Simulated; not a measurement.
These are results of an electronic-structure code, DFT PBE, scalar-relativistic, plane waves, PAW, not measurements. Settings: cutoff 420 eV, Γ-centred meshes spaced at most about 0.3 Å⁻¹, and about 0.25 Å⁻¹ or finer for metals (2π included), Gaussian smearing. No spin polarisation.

Temperature and zero-point effects are left out.

Compare these two cells of HfTi3N4, each relaxed at this level.

A.

Space group P-6m2 (No. 187). a = 3.002 Å, b = 3.002 Å, c = 10.418 Å, α = 90.00°, β = 90.00°, γ = 120.00°
```tsv
atom	site	symmetry	x	y	z
Hf	1f	-6m2	0.6667	0.3333	0.5000
Ti	1e	-6m2	0.6667	0.3333	0.0000
Ti	2h	3m.	0.3333	0.6667	0.7564
N	2g	3m.	0.0000	0.0000	0.6333
N	2g	3m.	0.0000	0.0000	0.1222
```

B.

Space group P4/mmm (No. 123). a = 3.074 Å, b = 3.074 Å, c = 8.676 Å, α = 90.00°, β = 90.00°, γ = 90.00°
```json
{"atom": "Hf", "site": "1a", "symmetry": "4/mmm", "x": "0.0000", "y": "0.0000", "z": "0.0000"}
{"atom": "Ti", "site": "2h", "symmetry": "4mm", "x": "0.5000", "y": "0.5000", "z": "0.2637"}
{"atom": "Ti", "site": "1b", "symmetry": "4/mmm", "x": "0.0000", "y": "0.0000", "z": "0.5000"}
{"atom": "N", "site": "2g", "symmetry": "4mm", "x": "0.0000", "y": "0.0000", "z": "0.2558"}
{"atom": "N", "site": "1d", "symmetry": "4/mmm", "x": "0.5000", "y": "0.5000", "z": "0.5000"}
{"atom": "N", "site": "1c", "symmetry": "4/mmm", "x": "0.5000", "y": "0.5000", "z": "0.0000"}
```

Question: Which form is favoured at zero pressure, and by what margin per atom?

Answer: B is lower, by 100 meV/atom. A has space group P-6m2 (No. 187), 10.2 Å³/atom and no gap on its mesh; B has Hf and Ti ordered on rock salt sites, space group P4/mmm (No. 123), 10.2 Å³/atom and no gap. In A, around Hf lie 6 N at 2.22 Å, 6 Hf at 3.00 Å and 6 Ti at 3.18 Å; Ti on a site of symmetry -6m2 is surrounded by 6 N at 2.15 Å; around N on its first site lie 3 Ti at 2.16 Å and 3 Hf at 2.22 Å; 2 more sites not described. In B, Hf has 6 N at 2.17–2.22 Å, 4 Hf at 3.07 Å and 8 Ti at 3.16 Å; around Ti on a site of symmetry 4mm lie 1 N at 2.05 Å, 5 N at 2.17–2.29 Å, 8 Ti at 2.99–3.07 Å and 4 Hf at 3.16 Å; N on a site of symmetry 4mm is surrounded by 5 Ti at 2.12–2.17 Å and 1 Hf at 2.22 Å; 3 more sites not described. Both come from invented guesses. Shaken at random and relaxed again, B came back.

Spin–orbit coupling, which can matter for Hf, is left out. Cells without such a test can be saddle points.
